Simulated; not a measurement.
**Two states of Na$_{2}$TiSb$_{2}$O**

```
CELL_PARAMETERS angstrom
-0.06380 4.15859 -0.01209
4.20410 -0.06380 0.08748
1.89575 2.07150 -8.21640
ATOMIC_POSITIONS crystal
Sb 0.07906 0.11159 0.74410
Sb 0.85548 0.83359 0.22120
Na 0.34996 0.31304 0.35285
Na 0.71267 0.69202 0.64621
Ti 0.02519 0.50173 0.00369
O 0.50172 0.55376 0.01527
```

Method: PBE, with U_eff = 6.0 eV on Ti d (all-electron-ortho-atomic projectors); PAW, plane waves to 420 eV, 5×5×3 Γ-centred mesh, fermi-dirac occupations (width 0.1 eV), atoms fixed.

State A: Ti5 up (collinear spin). State B: no moments (no spin polarisation).

Problem. Compare the two self-consistent states.

Solution. State A is lower by 24.0 meV an atom at zero smearing; in free energy at this smearing B lies +25.9 meV an atom from A.

```csv
state,free energy (meV/atom),largest moment in a small sphere (μB),net moment (μB/cell),gap on mesh (eV),pressure (GPa),largest force (eV/Å)
A,0.0,0.78,0.87,metal,1.5,2.72
B,25.9,0.00,0.00,metal,0.0,2.78
```

Origin: a cell with a point defect, so it need not be a known compound. Caveats: the k mesh is coarse if the cell is a metal; atoms or cell far from equilibrium.

Run times: of two timed runs behind this (inputs of 6 atoms), the shorter needed 18 s of wall time and the longer 89 s, on one thread (processor not recorded). The program was a development build.
